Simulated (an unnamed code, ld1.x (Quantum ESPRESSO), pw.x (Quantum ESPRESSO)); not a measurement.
## Ce (Z = 58): does the PAW potential hold in the solid?

| Item | Value |
| --- | --- |
| Element | cerium |
| Generator | ld1.x (Quantum ESPRESSO) 7.5 |
| Type | PAW |
| Functional | PBE |
| Relativity | scalar-relativistic |
| Frozen core | [Kr] 4d10 |
| Valence charge | 12 |
| Reference configuration | 4f1 5s2 5p6 5d1 6s1.5 6p0.5 |
| Partial waves | 5s (bound): rcut 1.95, rcutus 2.60 bohr; 6s (bound): rcut 1.95, rcutus 2.60 bohr; 5p (bound): rcut 2.45, rcutus 3.00 bohr; 6p (bound): rcut 2.45, rcutus 3.00 bohr; 5d (bound): rcut 2.25, rcutus 2.45 bohr; 5d channel at 0.1 Ry: rcut 2.25, rcutus 2.45 bohr; 4f (bound): rcut 1.45, rcutus 1.75 bohr; 4f channel at 2.3 Ry: rcut 1.45, rcutus 1.75 bohr |
| Local potential | all-electron potential smoothed inside 2.95 bohr (lloc = -1) |
| Core correction | Bessel-smoothed model core inside 1.00 bohr |
| Augmentation charge | BESSEL, radius 1.50 bohr |

Atomic tests: configuration tests: test run stopped at test 6 of 7 (negative rho); lowest eigenvalue of the overlap operator: -0.90 (p channel); it is negative, so in a basis up to 400 Ry S is not positive definite.

Crystal test: bcc Ce in pw.x 7.5, no spin, 12³ k-points, Fermi–Dirac smearing 0.01 Ry, cutoffs 55/440 Ry. The lattice is a test structure that the element need not adopt, and mesh and smearing are coarse. Spin polarisation and strong correlation are left out, which matters for this element.

pw.x input:

```
&control
  calculation='scf', prefix='x', pseudo_dir='./', outdir='./tmp', tstress=.true., disk_io='none'
/
&system
  ibrav=0, nat=1, ntyp=1, ecutwfc=55, ecutrho=440, nbnd=14,
  occupations='smearing', smearing='fd', degauss=0.01
/
&electrons
  conv_thr=1e-09, mixing_beta=0.4, electron_maxstep=70
/
ATOMIC_SPECIES
Ce 1.0 Ce.UPF
CELL_PARAMETERS angstrom
  -1.92649852 1.92649852 1.92649852
  1.92649852 -1.92649852 1.92649852
  1.92649852 1.92649852 -1.92649852
ATOMIC_POSITIONS crystal
Ce 0.0000 0.0000 0.0000
K_POINTS automatic
12 12 12 0 0 0
```

```bash
pw.x < Ce.scf.in > Ce.scf.out
```

Task: How does the run end?

Result: Failed (cdiaghg: S matrix not positive definite). The atomic test gives a lowest overlap eigenvalue of -0.90 in the p channel. The ghost test of this file was not conclusive. Its overlap operator is not positive definite. Atomic configuration tests: test run stopped at test 6 of 7 (negative rho). The logarithmic derivative shows an extra or strongly shifted pseudo pole above the reference energy (p near 0.91 Ry). The log shows:

```
Message from routine setup:
     using ibrav=0 with symmetry is DISCOURAGED, use correct ibrav instead
     lattice parameter (alat)  =       6.3056  a.u.
     unit-cell volume          =     193.0024 (a.u.)^3
     number of electrons       =        12.00
     number of Kohn-Sham states=           14
     kinetic-energy cutoff     =      55.0000  Ry
     charge density cutoff     =     440.0000  Ry
     scf convergence threshold =      1.0E-09
     Exchange-correlation= SLA  PW   PBX  PBC
     number of k points=    72  Fermi-Dirac smearing, width (Ry)=  0.0100
     iteration #  1     ecut=    55.00 Ry     beta= 0.40
     Error in routine cdiaghg (56):
     S matrix not positive definite
```
